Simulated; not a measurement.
## Ba₂Bi₃: rattling a relaxed structure

The structure comes from a generated guess, relaxed at this level; another structure or a mixture of phases may lie lower.

All numbers below come from an electronic-structure code, DFT PBE, scalar-relativistic, plane waves, PAW. Plane waves to 420 eV, a k mesh through Γ of 8×8×8 on the computed 5-atom cell and Gaussian smearing (0.10 eV); no spin polarisation.

The cell below (5 atoms, space group Immm (No. 71)) is relaxed within its symmetry.

```
CELL_PARAMETERS angstrom
-2.44433 3.96082 5.13260
2.44433 -3.96082 5.13260
2.44433 3.96082 -5.13260
ATOMIC_POSITIONS crystal
Ba 0.77799 0.77799 0.00000
Ba 0.22201 0.22201 0.00000
Bi 0.79438 0.50000 0.29438
Bi 0.20562 0.50000 0.70562
Bi 0.50000 0.00000 0.50000
```

For the test a repeat of it with 10 atoms (edges 6.93, 6.93, 9.31 Å) was strained at random (σ = 1.5 % a component), the atoms were moved at random (σ = 0.05 Å), and all was relaxed again on a coarse 4×4×4 mesh (in the run’s order of axes) with 0.20 eV smearing, with no symmetry imposed.

Spin–orbit coupling, which can matter for Bi, is left out.

Question: What happens?

Answer: It returns, within 1 meV/atom of the unmoved cell on that mesh and with the same symmetry when read at 0.1 Å. So it is stable against the distortions that fit this cell and that this random move excites. Modes that don't fit the cell aren't tested.

Wall time of the runs, where recorded: PBE single point (10 atoms), 43 s; PBE cell relaxation (2 runs, 5 to 10 atoms), 2.8 to 9.3 min each. They ran on one thread of Intel Xeon at 2.7 GHz. Launch command: `dft run input.yaml --threads 1 --pin off --max-ram 2560MiB --backend cpu --events-out ev --progress --plain --runs-dir out`. This isn't a like-for-like benchmark. The hosts were shared with other jobs. The program was a development build.
